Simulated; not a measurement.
Method: DFT PBE, scalar-relativistic, plane waves, PAW. All cells share a 420 eV cutoff and Γ-centred k meshes spaced at most about 0.3 Å⁻¹ (2π included). No spin polarisation in the final relaxations.

Temperature and zero-point effects are left out. All come from trial cells, and lower structures may exist.

Question: Which of these relaxed structures of Si3GeO8 is the lowest in energy?
A. Space group P-4m2 (No. 115), tetragonal, a = 5.361 Å, c = 7.618 Å. Si on a site of symmetry -4m2 is surrounded by 4 O at 1.62 Å; Si on a site of symmetry 2mm is surrounded by 4 O at 1.61–1.62 Å; Ge has 4 O at 1.72 Å; around O on its first site lie 2 Si at 1.62 Å; 1 more site not described.
B. Space group P-4 (No. 81), tetragonal, a = 5.016 Å, c = 7.474 Å. Around Si on a site of symmetry -4 lie 4 O at 1.63 Å; Si on a site of symmetry 2 is surrounded by 4 O at 1.63 Å; Ge is surrounded by 4 O at 1.75 Å; O on its first site is surrounded by 2 Si at 1.63 Å; 1 more site not described.
C. Space group Cmmm (No. 65), orthorhombic, a = 6.050 Å, b = 6.101 Å, c = 5.494 Å. Si on a site of symmetry mm2 has 6 O at 1.79–1.83 Å; Si on a site of symmetry mmm has 6 O at 1.77–1.87 Å; around Ge lie 6 O at 1.87–1.92 Å; around O on a site of symmetry m lie 2 Si at 1.77–1.83 Å and 1 Ge at 1.87 Å; 2 more sites not described.
D. Space group R-3 (No. 148), trigonal, a = 6.531 Å, c = 7.681 Å. Around Si lie 6 O at 1.79–1.89 Å; Ge is surrounded by 6 O at 1.96 Å; O on a site of symmetry 1 is surrounded by 2 Si at 1.79–1.81 Å and 1 Ge at 1.96 Å; O on a site of symmetry 3 is surrounded by 3 Si at 1.89 Å.

Answer: B. It has space group P-4 (No. 81); the next, A, with space group P-4m2 (No. 115), lies 41 meV/atom higher. Counting O atoms around Ge and Si (those within 1.25 times the shortest such distance or 1.15 times the sum of covalent radii), the lowest and the next both have Si 4, Ge 4.

With atoms moved at random, Cmmm came back. Other cells relaxed within their symmetry can be saddle points. The P-4 cell of Si3GeO8 came from shaking the P-4m2 one. Some candidate types were left out of the draw beforehand, so a known form may be missing.

Timing: 4 of the runs behind this (PBE cell relaxation; inputs of 12 atoms) took 11 to 44 s of wall time each, on one thread of AMD EPYC 9R45 (Zen 5). Launch command: `dft run input.yaml --threads 1 --pin off --max-ram 2560MiB --backend cpu --events-out ev --progress --plain --runs-dir out`. The hosts were shared with other jobs. The program was a development build.
